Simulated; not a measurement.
An input:

```yaml
crystal:
  lattice:
    - [2.704587621, 0.0, 0.0]
    - [-1.3522938105, 2.3422415866, 0.0]
    - [0.0, 0.0, 8.6836724069]
  atoms:
    - { symbol: Os, position: [0.0, 0.0, 0.0] }
    - { symbol: Os, position: [0.0, 0.0, 0.5] }
    - { symbol: Os, position: [0.3333333333, 0.6666666667, 0.25] }
    - { symbol: Os, position: [0.6666666667, 0.3333333333, 0.75] }
hamiltonian:
  xc: lda
  pseudopotentials:
    kind: paw
    paw:
      Os: "pseudopotentials/Os.paw"
basis:
  ecutwfc: 420
  fft_grid_basis: typed
kpoints:
  mp_grid: { grid: [18, 18, 5], shift: [0, 0, 0] }
magnetization:
  spin_polarized: false
scf:
  occupations: { method: fermi_dirac, width: 0.1 }
output:
  write_density: true
  write_potential: true
  elf: true
  volumetric_format: npy
```

Terminal output

```
Warning: the record states the generating functional pbe (its physics header spells it `PBE`), which answers neither for hamiltonian.xc's functional nor for the lda family's — results may be inconsistent (PPs are generated against a specific XC)
Engine: dft, x86_64-unknown-linux-gnu
Pseudopotentials: kind: paw
Pseudopotential: Os, paw, valence charge 16, recommended cutoff 420 eV (normal) 
Functional definition: SPW92
  exchange = slater_x
  correlation = pw_c
Crystal: 4 atoms, lattice volume = 55.009 Å³
Basis set: ecut = 420 eV, 1091 PW (Γ)
Bands: 39, of which v1, the nominal top of the filled ones, is band 32 counted from 1 (31 counted from 0)
Symmetry: 24 space group operations
Space group: P63/mmc (ITA 194), of the structure as read, at distance tolerance 3.8e-5 Å
k-points: 111 of 1620
Non-local potential: Os, projectors of the file, l = 0: 3, l = 1: 2, l = 2: 2, l = 3: 1
PAW form: soft (Blöchl's): semilocal exchange-correlation on the pseudo side does not see the compensation charge
PAW frozen core: Os, regenerated for the run's functional, and the local potential with it (the file was generated under x = pbe(κ = 0.804, μ = 0.2195149727645171), c = pbe(β = 0.06672455060314922))
PAW one-centre angular grid: Os, 590 points (default); XC on 64 Gauss nodes
Initial density: superposition of atomic densities (neutral atoms: chi_scale 0, normalization atom), corrected by the library's trained network
Initial wavefunctions: pseudopotential atomic-orbital guess
Functional: x = slater, c = lda
SCF iter   1: F=—  HF=-44473.596363 eV  |F-HF|=—  |Δ(HF+E_count)|=         —  Δρ=9.64e-3  dr2=2.28e-2  ethr=1.77e-3  ⟨swp⟩=5.7  Hψ=14744  notcnv=0
SCF iter   2: F=—  HF=-44473.596997 eV  |F-HF|=—  |Δ(HF+E_count)|=   6.34e-4  Δρ=5.38e-3  dr2=7.30e-3  ethr=3.57e-5  ⟨swp⟩=1.6  Hψ=5458  notcnv=0
SCF iter   3: F=—  HF=-44473.596946 eV  |F-HF|=—  |Δ(HF+E_count)|=   5.08e-5  Δρ=3.44e-4  dr2=6.35e-5  ethr=1.14e-5  ⟨swp⟩=1.1  Hψ=4350  notcnv=0
SCF iter   4: F=—  HF=-44473.596929 eV  |F-HF|=—  |Δ(HF+E_count)|=   1.72e-5  Δρ=9.68e-5  dr2=5.63e-6  ethr=9.92e-8  ⟨swp⟩=2.0  Hψ=5986  notcnv=0
SCF iter   5: F=—  HF=-44473.596928 eV  |F-HF|=—  |Δ(HF+E_count)|=   1.52e-6  Δρ=2.15e-5  dr2=2.02e-7  ethr=8.79e-9  ⟨swp⟩=2.1  Hψ=5757  notcnv=0
SCF iter   6: F=-44473.596927 eV  HF=-44473.596927 eV  |F-HF|=4.37e-10  |Δ(HF+E_count)|=   6.80e-9  Δρ=2.50e-6  dr2=2.19e-9  ethr=1.56e-10  ⟨swp⟩=2.3  Hψ=8557  notcnv=0
SCF 1 converged in 6 iterations: F = -44473.596927 eV  dr2 = 2.19e-9
SCF converged after 6 iterations
Free energy (F): -44473.596927 eV
Harris-Foulkes:  -44473.596927 eV  (|F-HF|=4.37e-10)
Internal energy: -44473.494451 eV  (E = F + TS)
E sigma→0 (E₀):  -44473.545689 eV
Entropy (-TS):   -0.102477 eV (-25.619 meV/atom)
Fermi energy:    26.148446 eV
--- Per-component energies (eV) ---
  E_band       = -250.250577
  E_kinetic    = 2254.569276
  E_local      = -3095.157399  (includes V_loc(G=0)·N_el)
  E_nonlocal   = 21.086467
  E_hartree    = 1285.683447
  E_xc         = -1062.804493
  E_vxc        = -1138.810309  (∫ρ·V_xc dr)
  E_paw        = -34990.913511  (= ΣΔE_a)
  E_vpaw       = -863.305557  (= ΣTr[D̂ρ^β])
  E_aug_tail   = -0.000382  (compensation charges beyond the density's cutoff)
  E_ewald      = -8887.408792
  E_core_change = 1.450936  (= ΣΔE_core)
  E_smearing   = -0.102477  (= −TS)
  E_closure    = 0.000000  (closes the sum)
  Σ components = -44473.596927   (vs F -44473.596927, Δ=0.00e0)
--- Band table (eV; the first three rows and the last of 111) ---
  k-point 0: bands = ["-60.4481", "-60.3980", "-60.3795", "-60.3290", "-20.4361", "-19.8699", "-19.8382", "-19.4414", "-19.4414", "-19.3598", "-19.3598", "-19.3505", "-19.3505", "-19.2676", "-19.2676", "-19.2347", "15.0950", "17.5043", "17.5061", "18.2198", "22.4131", "22.4460", "22.7713", "22.7713", "22.8194", "22.8194", "23.1553", "23.4656", "23.4656", "23.6091", "23.6091", "25.3021", "25.3021", "26.0983", "26.1907", "26.1907", "27.1491", "27.1491", "28.4283"]
  k-point 1: bands = ["-60.4453", "-60.4091", "-60.3683", "-60.3319", "-20.4084", "-20.0382", "-19.6663", "-19.4373", "-19.4373", "-19.3823", "-19.3823", "-19.3279", "-19.3279", "-19.2719", "-19.2719", "-19.2659", "15.2204", "16.8340", "17.9900", "18.2334", "22.4127", "22.8149", "22.8149", "22.8336", "22.8702", "22.8702", "23.0784", "23.3835", "23.3835", "23.5191", "23.5191", "25.4210", "25.4210", "25.6900", "26.1466", "26.1466", "27.2610", "27.2610", "28.3052"]
  k-point 2: bands = ["-60.4371", "-60.4245", "-60.3529", "-60.3401", "-20.3276", "-20.2005", "-19.4947", "-19.4251", "-19.4251", "-19.4061", "-19.4061", "-19.3561", "-19.3037", "-19.3037", "-19.2844", "-19.2844", "15.5846", "16.1485", "18.2115", "18.2537", "22.6137", "22.8735", "22.9297", "22.9297", "22.9822", "22.9822", "23.2377", "23.2377", "23.3225", "23.3225", "23.6621", "24.7287", "25.6929", "25.6929", "25.9723", "25.9723", "27.5796", "27.5796", "27.9819"]
  k-point 110: bands = ["-60.3221", "-60.3221", "-60.3035", "-60.3035", "-20.1501", "-20.1501", "-20.1348", "-20.0655", "-19.9629", "-19.9629", "-19.8748", "-19.8748", "-19.6026", "-19.5303", "-19.5303", "-19.5291", "19.8271", "19.8271", "20.4042", "20.5747", "20.9618", "20.9618", "21.3542", "21.3542", "22.6579", "22.6579", "22.6591", "22.6784", "24.7718", "24.7718", "25.9165", "25.9165", "27.7944", "27.8813", "28.1798", "28.1798", "32.2392", "32.9628", "33.2409"]
```

Cost: the run behind this (4 atoms in its input) took 1.8 s of wall time on 2 threads (processor not recorded). The program was a development build.
